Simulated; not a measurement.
A crystal relaxed with r2SCAN in a plane-wave code has space group P-4m2 (No. 115) and a = 3.862 Å, c = 10.904 Å.

```
atom  site       x       y       z
  Al    1a  0.0000  0.0000  0.0000
   P    2g  0.0000  0.5000  0.1252
  Xx    2f  0.5000  0.5000  0.2505
   P    2g  0.5000  0.0000  0.3753
  Xx    1d  0.0000  0.0000  0.5000
```

The r2SCAN gap is indirect, 1.87 eV (Γ to Γ–Z (0.51 of the way from Γ)), below the direct gap of 1.91 eV at Γ. A second conduction valley, at M, lies only 29 meV higher, so their order isn't settled. HSE06 gives an indirect gap of 2.27 eV, from Γ to M; the least direct gap is 2.29 eV at Γ. Least and direct gap differ so little that the kind isn't settled. A second conduction valley, at Γ–Z (0.51 of the way from Γ), lies only 6 meV higher, so their order isn't settled. Meshes: r2SCAN 6×6×2, HSE06 4×4×2. r2SCAN's ε∞ is 8.8 along all three axes, to this precision.

**Question.** Which element is Xx?
A. Ga
B. B
C. Tl
D. In

**Answer.** A. Xx is Ga: AlGa3P4, ordered on the zincblende lattice (P-4m2) with 8 atoms a cell. Around Al lie 4 P at 2.37 Å; around P lie 2 Al at 2.37 Å and 2 Ga at 2.37 Å; around Ga lie 4 P at 2.36–2.37 Å; around P lie 4 Ga at 2.36 Å; around Ga lie 4 P at 2.36 Å.

All values are calculated for a non-magnetic cell, which may be hypothetical.

Where an edge lies off the special points, it is a point of the mesh or the k point where a search put PBE's edge or least direct gap, reused for the other functionals, whose own edges may lie a little apart.

The meshes of the hybrids are coarse, so their gaps aren't converged to the digits shown.

For a response run the program warns that the ground state's bands aren't all converged, so ε∞ carries an extra error.

Time and hardware: 7 timed runs behind this (inputs of 8 atoms) took 11 to 87 s of wall time each (median 32 s), on 2 threads of AMD EPYC 7R13 (Zen 3), plus one NVIDIA H100 GPU for 3 of the runs. Among them: r2SCAN single point, 11 s on 2 threads; PBE band structure, 14 s on 2 threads; HSE06 single point, 31 s on one NVIDIA H100 GPU, with 2 threads; PBE relaxation, 32 s on 2 threads; r2SCAN relaxation, 34 s on 2 threads. Each time covers all that its run computed. The hosts were shared, and the program was a development build.
